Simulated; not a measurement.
Competing defect configurations in rocksalt NaF, charge 0

Calculated with an electronic-structure code (density functional theory, PAW, plane waves); no spin–orbit coupling unless a column names it. Supercell F32Na32O, charge 0, a = 9.260 Å, b = 9.260 Å, c = 9.260 Å, α = 90.00°, β = 90.00°, γ = 90.00°, the single k point (¼, ¼, ¼) without its symmetry partners. All starts hold the same atoms, so total energies compare directly. Each was relaxed with PBEsol in a fixed cell; other functionals are single points on PBEsol atoms.

Starts (places in fractions of the cell):
- start 1: an added O started as a split pair with a Na atom at (0.500, 0.500, 0.500)
- start 2: O started at a second open point at (0.375, 0.375, 0.375)
- start 3: O started midway between two neighbours at (0.375, 0.500, 0.500)
- start 4: an added O started as a split pair with a F atom at (0.250, 0.500, 0.500)
- start 5: O started on a Na site and Na started in the widest void, 3.84 Å apart on the ideal sites at (0.500, 0.500, 0.500; 0.125, 0.375, 0.375)

Which start is likely to end lowest, and by about how much?

PBEsol: start 2, start 4 (one structure), by 0.02 eV over the next; HSE06: start 2, start 4 (one structure), by 0.03 eV over the next.

| start | PBEsol energy above the lowest (eV) | HSE06 energy above the lowest (eV) | moment (μB; PBEsol, HSE06) | nearest atoms at the end (Å) |
| --- | --- | --- | --- | --- |
| start 1 | 0.02 | 0.04 | 0 (no spin) | F 1.46, Na 2.14, Na 2.14, Na 2.37 |
| start 2 | 0.00 | 0.00 | 0 (no spin) | F 1.46, Na 2.19, Na 2.19, Na 2.19 |
| start 3 | 0.02 | 0.03 | 0 (no spin) | F 1.46, Na 2.14, Na 2.15, Na 2.33 |
| start 4 | 0.00 | 0.00 | 0 (no spin) | F 1.46, Na 2.19, Na 2.19, Na 2.19 |
| start 5 | 3.22 | 3.27 | 0 (no spin) | F 1.51, Na 2.23, Na 2.27, Na 2.41 |

The functionals agree on the lowest. The two lowest structures lie within 0.03 eV by HSE06, inside the errors of such a cell. In start 2, start 5 an atom moved over 1.2 Å, so the end is another structure than the start's name says. All ends ran without spin; a pair of light atoms that share a site can have a triplet below.

Nearest atoms count from the first placed atom, else from the first vacant site. Each end is a point of small forces, not tested as a minimum, and a lower structure may exist that no start reached.

Wall-clock times with 65 atoms in the input: PBEsol relaxation (5 runs), 7.9 to 38 s each; HSE06 single point (5 runs), 18 to 26 s each. They ran on one NVIDIA GB300 GPU, with 8 threads of Arm Neoverse V2. Launch command: `dft run in.yaml --threads 8 --pin off --max-ram 118750MiB --runs-dir r --events-out ev --progress --plain --backend cuda --devices 0,`. This isn't a like-for-like benchmark. The hosts were shared, and the program was a development build.
